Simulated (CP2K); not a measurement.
TiP:

```
CELL_PARAMETERS angstrom
3.92487 0.00000 0.00000
1.96243 3.39903 0.00000
1.96243 1.13301 3.20464
ATOMIC_POSITIONS crystal
Ti 0.50000 0.50000 0.50000
P 0.25000 0.25000 0.25000
```

The cell was built by a generator and needn't be a form met in nature.

Base run:

| Quantity | Value |
| --- | --- |
| Program | CP2K 2026.2 |
| Functional | PBEsol |
| Potentials or basis | POTENTIAL_UZH Ti GTH-PBE-q12, P GTH-PBE-q5; TZVP-MOLOPT-PBE-GTH basis |
| Density cutoff | 9184 eV |
| k mesh | 8 × 8 × 8 |
| Occupations | fermi-dirac, width 0.05 eV |
| Spin | no spin polarisation |

Its results: band gap on the k mesh none (metal or under the smearing width); pressure -2.1 GPa.

Q: The run is repeated on the same cell with these changes: functional from PBEsol to PBE. What comes out?

A: Band gap on the k mesh none (metal or under the smearing width); pressure 0.4 GPa.

PBE binds less tightly than PBEsol, so the same cell stands under more pressure.

Caveats: the basis of atomic orbitals isn't converged, which shifts pressures, moduli and gaps; the potentials were made for another functional, which shifts forces and pressure (some runs).

Not every run made on this cell is shown here.

Wall time of the runs with 2 atoms in the input: PBE single point, 31 s; PBEsol band structure, 35 s. They ran on one thread of AMD EPYC 9R45 (Zen 5). Launch command of the longer: `OMP_NUM_THREADS=1 cp2k.psmp -i tip_bands.inp -o tip_bands.out`. This isn't a like-for-like benchmark. The hosts were shared with other jobs, which can slow a run.
